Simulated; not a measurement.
# What strain does to MgTe (zincblende)

MgTe in the zincblende structure, relaxed with r2SCAN. Space group F-43m (No. 216), cubic; a = 6.466 Å in the conventional setting, 33.80 Å³ an atom. Mg has 4 Te at 2.80 Å; Te has 4 Mg at 2.80 Å.

The axes x, y and z are those of this cell:
```
Mg Te
1.0
     0.00000    3.23311    3.23311
     3.23311    0.00000    3.23311
     3.23311    3.23311    0.00000
Mg Te
1 1
Direct
  0.00000 0.00000 0.00000
  0.25000 0.25000 0.25000
```

Unstrained: With PBE the gap is 2.416 eV and direct, at Γ. r2SCAN gives a direct gap of 3.104 eV at Γ. The HSE06 gap is direct at Γ: 3.267 eV. Meshes: PBE 8×8×8, r2SCAN 8×8×8, HSE06 6×6×6. Strains are changes of length per length. After each strain the atoms were relaxed again with r2SCAN within the symmetry that the strain leaves, so tilts or polar shifts that break it weren't tested; points keep the names that they have in the unstrained zone. These are computed values for a spin-unpolarised cell that may be hypothetical; none is a measurement.

Changes of the least gap in eV (an overlap counts as a negative gap):
```csv
strain,volume change (%),space group,PBE,r2SCAN,HSE06,"energy rise, r2SCAN (meV/atom)"
uniaxial -1.56 % along [111],-1.6,R3m,+0.003,+0.006,+0.005,1.6
"epitaxial +2.26 % in the plane normal to [111], free normal strain -1.81 %",+2.7,R3m,-0.281,-0.302,-0.301,7.3
"epitaxial -0.71 % in the xy plane, free normal strain +0.91 %",-0.5,I-4m2,+0.006,+0.008,+0.007,0.4
```

Uniaxial -1.56 % along [111], other directions held. HSE06: the gap goes from 3.267 to 3.272 eV (+0.005 eV); with r2SCAN the top three valence levels at Γ, degenerate before, become 1+2 from the top over 98 meV. Stress change with r2SCAN, compression positive: xx +0.60, yy +0.60, zz +0.60, xy +0.20, xz +0.20, yz +0.20 GPa.

Epitaxial +2.26 % in the plane normal to [111], free normal strain -1.81 %. HSE06: the gap goes from 3.267 to 2.966 eV (-0.301 eV); with r2SCAN the top three valence levels at Γ, degenerate before, become 1+2 from the top over 221 meV. Stress change with r2SCAN, compression positive: xx -0.96, yy -0.96, zz -0.96, xy +0.50, xz +0.50, yz +0.50 GPa.

Epitaxial -0.71 % in the xy plane, free normal strain +0.91 %. HSE06: the gap goes from 3.267 to 3.274 eV (+0.007 eV); with r2SCAN the top three valence levels at Γ, degenerate before, become 2+1 from the top over 48 meV. Stress change with r2SCAN, compression positive: xx +0.28, yy +0.28, zz +0.01 GPa.

No spin-orbit coupling is included; it can move band edges with weight on the heavy atoms by tenths of an eV.

The splittings at Γ are without spin-orbit coupling, which regroups them where it is of like size or larger.

Wall time of the runs with 2 atoms in the input: PBE single point (4 runs), 1.7 to 2.7 s each; r2SCAN single point (4 runs), 4.9 to 6.4 s each; HSE06 single point (4 runs), 48 to 60 s each. They ran on 2 to 4 threads of Arm Neoverse V2 (where recorded). Each time covers all that its run computed. Some hosts were shared, and the program was a development build.
